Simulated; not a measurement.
Geometry optimisation: input, command and trajectory.

```yaml
crystal:
  lattice:
    - [4.1323209862, 0.0, 0.0]
    - [-2.0661604931, 3.5786949507, 0.0]
    - [0.0, 0.0, 30.0]
  atoms:
    - { symbol: Eu, position: [0.0, 0.0, 0.5795955682], spin: 7.61 }
    - { symbol: Si, position: [0.3333333333, 0.6666666667, 0.5063357614] }
    - { symbol: Si, position: [0.6666666667, 0.3333333333, 0.4807353371] }
  periodic: [true, true, false]
basis:
  ecutwfc: 420
kpoints:
  mp_grid: { grid: [12, 12, 1] }
  band_path:
    path:
      - [0, 0, 0]
      - [0.5, 0, 0]
      - [0.3333333333333, 0.3333333333333, 0]
      - [0, 0, 0]
    npoints: 8
hamiltonian:
  xc: pbe
  dispersion: d3bj
  hubbard: { sites: [{ species: Eu, l: f, u_eff: 6.0 }] }
scf:
  occupations: { method: gaussian, width: 0.02 }
  lower_state_search: "off"
output:
  forces: true
  stress: true
  eigenvalues: true
  populations: true
  write_density: true
  write_potential: true
  elf: true
  volumetric_format: npy
magnetization:
  spin_polarized: true
relax:
  adjacent_minimum: "off"
  f_tol: 0.01
  max_steps: 40
```

```bash
dft run input.yaml --threads 4 --pin off --max-ram 10240MiB --backend cpu --events-out ev --progress --plain --runs-dir out
```

The calculation used DFT PBE+U+D3(BJ), scalar-relativistic, plane waves, PAW.

Of 5 frames 5 are shown, positions in Å and forces in eV/Å; the SCF threshold varies from step to step.

```xyz
3
Lattice="4.1323 0.0000 0.0000 -2.0662 3.5787 0.0000 0.0000 0.0000 30.0000" Properties=species:S:1:pos:R:3:forces:R:3 pbc="T T F" step=1 free_energy_over_end_meV_per_atom=9.45
Eu    0.0000    0.0000   17.3879    0.0000    0.0000   -0.3960
Si    0.0000    2.3858   15.1901    0.0000    0.0000    0.0610
Si    2.0662    1.1929   14.4221    0.0000    0.0000    0.3350
3
Lattice="4.1323 0.0000 0.0000 -2.0662 3.5787 0.0000 0.0000 0.0000 30.0000" Properties=species:S:1:pos:R:3:forces:R:3 pbc="T T F" step=2 free_energy_over_end_meV_per_atom=1.53
Eu    0.0000    0.0000   17.3113    0.0000    0.0000    0.0030
Si    0.0000    2.3858   15.2033    0.0000    0.0000    0.1700
Si    2.0662    1.1929   14.4854    0.0000    0.0000   -0.1720
3
Lattice="4.1323 0.0000 0.0000 -2.0662 3.5787 0.0000 0.0000 0.0000 30.0000" Properties=species:S:1:pos:R:3:forces:R:3 pbc="T T F" step=3 free_energy_over_end_meV_per_atom=0.51
Eu    0.0000    0.0000   17.3130    0.0000    0.0000   -0.0400
Si    0.0000    2.3858   15.2150    0.0000    0.0000    0.0970
Si    2.0662    1.1929   14.4720    0.0000    0.0000   -0.0570
3
Lattice="4.1323 0.0000 0.0000 -2.0662 3.5787 0.0000 0.0000 0.0000 30.0000" Properties=species:S:1:pos:R:3:forces:R:3 pbc="T T F" step=4 free_energy_over_end_meV_per_atom=0.01
Eu    0.0000    0.0000   17.3014    0.0000    0.0000   -0.0160
Si    0.0000    2.3858   15.2345    0.0000    0.0000    0.0040
Si    2.0662    1.1929   14.4641    0.0000    0.0000    0.0120
3
Lattice="4.1323 0.0000 0.0000 -2.0662 3.5787 0.0000 0.0000 0.0000 30.0000" Properties=species:S:1:pos:R:3:forces:R:3 pbc="T T F" step=5 free_energy_over_end_meV_per_atom=0.00
Eu    0.0000    0.0000   17.2984    0.0000    0.0000    0.0000
Si    0.0000    2.3858   15.2360    0.0000    0.0000    0.0010
Si    2.0662    1.1929   14.4655    0.0000    0.0000   -0.0010
```

It took 92 s on 4 threads of Intel(R) Xeon(R) Platinum 8259CL CPU @ 2.50GHz (Skylake/Cascade Lake), on a shared host, peak memory 1.1 GiB.

The state reached may not be the lowest one. Spin-orbit coupling is left out, which matters for the bands of heavy elements. The sheet is a generated trial structure of the MX2ene type, which may not exist.
